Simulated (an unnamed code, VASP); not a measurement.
**Sc: VASP beside the unnamed code**

File INCAR:

```
ALGO     = Normal         # electronic algorithm
EDIFF    = 1E-7           # SCF threshold, eV
EDIFFG   = -0.01          # ionic threshold
ENCUT    = 600            # plane-wave cutoff, eV
IBRION   = 2              # ionic algorithm
ISIF     = 3              # what is computed and relaxed
ISMEAR   = 0              # smearing method
LASPH    = True           # aspherical terms in the spheres
LCHARG   = False          # write CHGCAR
LMIXTAU  = True         
LREAL    = False          # projectors in reciprocal space
LWAVE    = False          # write WAVECAR
METAGGA  = R2SCAN         # meta-GGA
NELM     = 100            # most SCF steps
NSW      = 60             # ionic steps
PREC     = Accurate       # precision mode
SIGMA    = 0.086          # smearing width, eV
```

File KPOINTS:

```
k-points
0
Gamma
  14 14 14
```

POSCAR

```
Sc
1.0
    0.0000000000      2.1233480000      2.1233480000
    2.1233480000      0.0000000000      2.1233480000
    2.1233480000      2.1233480000      0.0000000000
Sc
1
Direct
    0.0000000000      0.0000000000      0.0000000000
```

Input for the unnamed code:

```yaml
crystal:
  lattice:
    - [0.0, 2.123348, 2.123348]
    - [2.123348, 0.0, 2.123348]
    - [2.123348, 2.123348, 0.0]
  atoms:
    - { symbol: Sc, position: [0.0, 0.0, 0.0] }
  symmetry: { tolerance: 0.0003 }
kpoints:
  mp_grid: { grid: [14, 14, 14], shift: [0, 0, 0] }
magnetization:
  spin_polarized: false
scf:
  occupations: { method: gaussian, width: 0.086 }
  lower_state_search: "off"
hamiltonian:
  pseudopotentials: { kind: paw }
  xc: r2scan
basis:
  ecutwfc: 500
  fft_grid_basis: typed
relax:
  max_steps: 40
  cell: { p_target: 0.0 }
output:
  forces: true
  stress: true
  eigenvalues: true
  bader: true
  populations: true
  elf: true
  write_potential: true
  volumetric_format: npy
  dos:
    e_range: [-12, 8]
    de: 0.05
    projected: { site_lists: { Sc: [Sc] } }
  write_density: true
checkpoint:
  read: saved_state
```

The cell was built by a generator and needn't be a form met in nature.

Alike in both runs: task relaxation of cell and atoms; functional r2SCAN; k mesh 14 × 14 × 14; occupations gaussian, width 0.086 eV; no spin polarisation.

|  | VASP | unnamed code |
| --- | --- | --- |
| version | VASP 6.6.1 | unnamed code |
| potentials or method | VASP PAW PBE potentials, release 64 (Sc_sv) | PAW plane waves |
| plane-wave cutoff (eV) | 600 | 500 |
| valence electrons in the cell | 11 | 11 |

|  | VASP | unnamed code | unnamed code less VASP |
| --- | --- | --- | --- |
| relaxed volume (Å³/atom) | 25.20 | 25.07 | -0.130 |
| relaxed cell length with the largest relative difference (Å) | 3.291 | 3.285 | -0.0057 |
| energy change over the relaxation (meV/atom) | -331 | -321 | +10.2 |

Caveats: the volume moved by over 15 %; the PAW data sets were made with another functional, which shifts forces and pressure a little (VASP).
